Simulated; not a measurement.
Runs of the program on GaF. The structure is tetragonal, space group P4/mmm (No. 123). The conventional cell has a = 2.888 Å, b = 2.888 Å, c = 3.916 Å, α = 90.00°, β = 90.00°, γ = 90.00°. Around Ga (site symmetry 4/mmm) lie 8 F at 2.83 Å and 4 Ga at 2.89 Å. F (site symmetry 4/mmm) is surrounded by 8 Ga at 2.83 Å and 4 F at 2.89 Å. The cell was built by a generator and needn't be a form met in nature.

```csv
task,level,cell,k mesh,points for each segment of the path,gap on the mesh (eV),pressure (GPa),relaxed volume (Å³/atom)
relaxation of cell and atoms,RPBE,relaxed,9 × 9 × 7,-,(a),0.0,17.01
band structure,LDA,as given,7 × 7 × 5,14,-,-9.8,-
relaxation of cell and atoms,RPBE+D3(BJ),relaxed,9 × 9 × 7,-,0.79,0.0,(b)
relaxation of cell and atoms,RPBE+D4,relaxed,9 × 9 × 7,-,1.23,0.0,15.51
```

Alike in all rows: potentials or basis built-in PAW; no spin polarisation; cutoff (eV) 420; smearing fermi-dirac 0.05 eV.

Question: Estimate the missing entries.

Answer: (a) 1.65; (b) 13.89.

Caveats: the PAW data sets come from PBE, with cores solved anew for the run's functional, which leaves a small shift of forces and pressure; odd divisions of the mesh miss points on the zone boundary, where band edges often lie, so the gap on the mesh can be too wide (some runs); the plane-wave basis is chosen anew once the cell has moved, so the energies of steps on either side of that aren't comparable (some runs).

A k mesh can miss the band edges, and the runs leave out spin-orbit coupling on Ga.

Wall-clock times with 2 atoms in the input: LDA band structure, 1.2 s; RPBE cell relaxation, 11 s; RPBE+D3(BJ) cell relaxation, 13 s; RPBE+D4 cell relaxation, 15 s. They ran on 2 threads of Arm Neoverse V2. Launch command: `dft run input.yaml --threads 2 --pin off --max-ram 5632MiB --backend cpu --events-out ev --progress --plain --runs-dir out`. This isn't a like-for-like benchmark. The hosts were shared with other jobs. The program was a development build.
